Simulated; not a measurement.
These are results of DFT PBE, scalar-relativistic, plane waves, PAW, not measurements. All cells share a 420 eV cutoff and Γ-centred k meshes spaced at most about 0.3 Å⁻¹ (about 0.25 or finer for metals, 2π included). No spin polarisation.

Temperature and zero-point effects are left out.

Question: Which of these relaxed structures of Ga3BSb2 is the lowest in energy?
1.

```xyz
6
Lattice="3.8597 0.0000 0.0000 -1.9298 3.3426 0.0000 0.0000 0.0000 11.0343" Properties=species:S:1:pos:R:3 pbc="T T T"
Ga    0.0000    0.0000    2.6052
Ga    1.9298    1.1142    7.0050
Ga    0.0000    2.2284    9.4146
B     0.0000    2.2284    7.3428
Sb    0.0000    0.0000   10.9699
Sb    1.9298    1.1142    4.0413
```

2.

```xyz
6
Lattice="3.5698 0.0000 0.0000 -1.7849 3.0916 0.0000 0.0000 0.0000 10.9110" Properties=species:S:1:pos:R:3 pbc="T T T"
Ga    0.0000    2.0610    9.0830
Ga    1.7849    1.0305    1.8280
Ga    0.0000    0.0000    0.0000
B     0.0000    0.0000    5.4555
Sb    0.0000    2.0610    4.0695
Sb    1.7849    1.0305    6.8415
```

3.

```xyz
6
Lattice="3.4815 0.0000 0.0000 -1.7408 3.0151 0.0000 0.0000 0.0000 11.3859" Properties=species:S:1:pos:R:3 pbc="T T T"
Ga    0.0000    2.0101    1.0067
Ga    1.7408    1.0050   10.3792
Ga    0.0000    0.0000    5.6929
B     0.0000    0.0000    0.0000
Sb    0.0000    2.0101    7.8991
Sb    1.7408    1.0050    3.4868
```

Answer: 3. The next of these, cell 1, lies 19 meV/atom higher. Forms: cell 3 P-3m1; cell 1 P3m1; cell 2 P-3m1. All come from invented guesses. The lowest form computed isn't among them: it has space group P3m1 (No. 156), 21.9 Å³/atom and lies 56 meV/atom below the best shown. Even the lowest of the cells shown lies +0.30 eV/atom against the elements.

The k mesh leaves some 4 meV/atom of noise in the energy of each metallic cell. These runs have no spin–orbit coupling, which can matter for Sb. Cells relaxed within their symmetry can be saddle points. Some types were kept out of the candidates beforehand, so the set may lack a known form.
